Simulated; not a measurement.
The calculation used DFT PBE, scalar-relativistic, plane waves, PAW. Settings of the last relaxation (8-atom cell): 420 eV, 10×10×4 k points, Gaussian smearing of 0.02 eV, no spin polarisation.

Formation energies are uncorrected and count from the elements' standard states at the same level.

Task: Suggest a trial structure for a tetragonal semiconductor that holds B and 2 more elements, with a gap near 0.5 eV, a formation energy near −0.31 eV/atom and a density near 2.76 g/cm³, in a cell of 8 atoms.

Result: AlB3P4, space group P-4m2 (No. 115). Al has 4 P at 2.30 Å; around B on a site of symmetry 2mm lie 4 P at 2.00–2.01 Å; B on a site of symmetry -4m2 is surrounded by 4 P at 2.01 Å; P on its first site has 4 B at 2.01 Å; 1 more site not described.

```
Al B P
1.0
     3.34535    0.00000    0.00000
     0.00000    3.34535    0.00000
     0.00000    0.00000    9.83748
Al B P
1 3 4
Direct
  0.50000 0.50000 0.50000
  0.00000 0.00000 0.77267
  0.50000 0.50000 0.00000
  0.00000 0.00000 0.22733
  0.50000 0.00000 0.88637
  0.00000 0.50000 0.11363
  0.50000 0.00000 0.33923
  0.00000 0.50000 0.66077
```

The volume per atom is 13.76 Å³, the density is 2.76 g/cm³ and the formation energy is −0.305 eV/atom. The gap on the 10×10×4 mesh of the 8-atom cell is 0.52 eV.

The structure comes from a generated guess, relaxed at this level; another structure or a mixture of phases may lie lower. The answer needn't be unique; the calculation gave this one.

Kohn–Sham gaps at this level usually fall short of measured ones. The reference form of P is held partly by dispersion forces, which this level lacks. A structure relaxed within its symmetry needn't be a true minimum.

Wall-clock times with 8 atoms in the input, where recorded: PBE single point, 4.6 s; PBE cell relaxation (2 runs), 30 to 59 s each. They ran on one thread of Intel Xeon at 2.7 GHz. Launch command: `dft run input.yaml --threads 1 --pin off --max-ram 2560MiB --backend cpu --events-out ev --progress --plain --runs-dir out`. This isn't a like-for-like benchmark. The hosts were shared, and the program was a development build.
